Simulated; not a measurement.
Method: DFT PBE, scalar-relativistic, plane waves, PAW. Settings: cutoff 420 eV, Γ-centred meshes spaced at most about 0.3 Å⁻¹ (2π included), Gaussian smearing. No spin polarisation.

Temperature and zero-point effects are left out.

Two forms of Sb2TeO5 were relaxed alike.

A. Space group P1 (No. 1), triclinic, a = 4.073 Å, b = 6.067 Å, c = 6.443 Å, α = 110.6°, β = 107.8°, γ = 95.4°. Sb on its first site has 2 O at 2.03–2.15 Å and 2 O at 2.51–2.54 Å; Sb on its second site has 6 O at 1.95–2.10 Å; Te is surrounded by 2 O at 1.94–1.96 Å; around O on its first site lie 2 Sb at 2.01–2.03 Å and 1 Sb at 2.54 Å; O on its second site is surrounded by 2 Sb at 2.04–2.10 Å and 1 Sb at 2.51 Å; 3 more sites not described.

B. Space group Fmm2 (No. 42), orthorhombic, a = 5.488 Å, b = 17.643 Å, c = 6.171 Å. Sb is surrounded by 3 O at 2.01–2.08 Å; Te has 1 O at 1.85 Å and 2 O at 2.05 Å; around O on a site of symmetry mm2 lies 1 Te at 1.85 Å; O on a site of symmetry m is surrounded by 1 Te at 2.05 Å and 1 Sb at 2.08 Å; O on a site of symmetry 2 is surrounded by 2 Sb at 2.01 Å.

Question: Which would you expect to be lower, and how large is the difference?

Answer: A is lower, by 27 meV/atom. A has space group P1 (No. 1), 17.3 Å³/atom and a gap of 1.11 eV on its mesh; B has space group Fmm2 (No. 42), 18.7 Å³/atom and a gap of 0.35 eV. Counting O atoms around Sb and Te (those within 1.25 times the shortest such distance or 1.15 times the sum of covalent radii; a plus sign parts nearer from farther groups; a slash parts the counts of unlike sites), A has Sb 2+2/6, Te 2 and B has Sb 3, Te 1+2. Both come from invented guesses. The lowest form computed isn't among them: it has space group Cmcm (No. 63), 21.9 Å³/atom and lies 118 meV/atom below the best shown.

Weakly bound directions are ill-defined at this level, which has no dispersion term (Fmm2), and this can change margins and order among such cells. Spin–orbit coupling, which can matter for Sb and Te, is left out. Kohn–Sham gaps at this level usually fall short of measured ones. The missing spin–orbit coupling can work the other way here. Cells relaxed within their symmetry can be saddle points. Some structure types and database cells were kept out of the candidates from the start, so a known form may be missing.
